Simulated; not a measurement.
This Al5InN6 structure is the end of a relaxation. The cell was found from a structure generator's guess, not taken from experiment.

The calculation used DFT PBE, scalar-relativistic, plane waves, PAW. Cutoff 420 eV, Γ-centred mesh, Gaussian smearing, no spin polarisation.

```yaml
crystal:
  lattice:
    - [3.18478, 0.00000, 0.00000]
    - [0.00000, 3.18478, 0.00000]
    - [0.00000, 0.00000, 13.54596]
  atoms:
    - { symbol: Al, position: [0.00000, 0.00000, 0.84165] }
    - { symbol: Al, position: [0.50000, 0.50000, 0.00000] }
    - { symbol: Al, position: [0.00000, 0.00000, 0.15835] }
    - { symbol: Al, position: [0.50000, 0.50000, 0.31691] }
    - { symbol: Al, position: [0.50000, 0.50000, 0.68309] }
    - { symbol: In, position: [0.00000, 0.00000, 0.50000] }
    - { symbol: N, position: [0.50000, 0.00000, 0.07917] }
    - { symbol: N, position: [0.00000, 0.50000, 0.23755] }
    - { symbol: N, position: [0.50000, 0.00000, 0.39420] }
    - { symbol: N, position: [0.00000, 0.50000, 0.60580] }
    - { symbol: N, position: [0.50000, 0.00000, 0.76245] }
    - { symbol: N, position: [0.00000, 0.50000, 0.92083] }
```

Energies over the elements count from the elements' standard structures at the same level (N₂ as a molecule), with no fitted energy shifts.

Q: What space group does it have?

A: P-4m2 (No. 115), with Al and In ordered on zinc blende sites. Conventional cell: a = 3.185 Å, c = 13.546 Å. Al on a site of symmetry 2mm is surrounded by 4 N at 1.92 Å; around Al on a site of symmetry -4m2 lie 4 N at 1.92 Å; In is surrounded by 4 N at 2.14 Å; N on its first site has 4 Al at 1.92 Å; 3 more sites not described.

Q: How far does it lie from the elements in energy?

A: −1.064 eV/atom. Whether it is stable depends on the other phases of the system, which aren't compared here.

Q: Is it a metal?

A: No, the gap on the 8×8×2 mesh is 2.18 eV.

The last run used an 8×8×2 mesh (in the run's order of axes) for its 12-atom cell and Gaussian smearing of 0.02 eV. Kohn–Sham gaps at this level usually fall short of measured ones. Symmetry constrained the relaxation, so the result can be a saddle point.

Wall times with 12 atoms in the input, where recorded: PBE single point, 2.7 s; PBE cell relaxation, 11 s. They ran on 4 threads of Intel Xeon Platinum 8259CL (Skylake/Cascade Lake). Launch command: `dft run input.yaml --threads 4 --pin off --max-ram 8192MiB --backend cpu --events-out ev --progress --plain --runs-dir out`. This isn't a like-for-like benchmark. The hosts were shared, so the times are rough. The program was a development build.
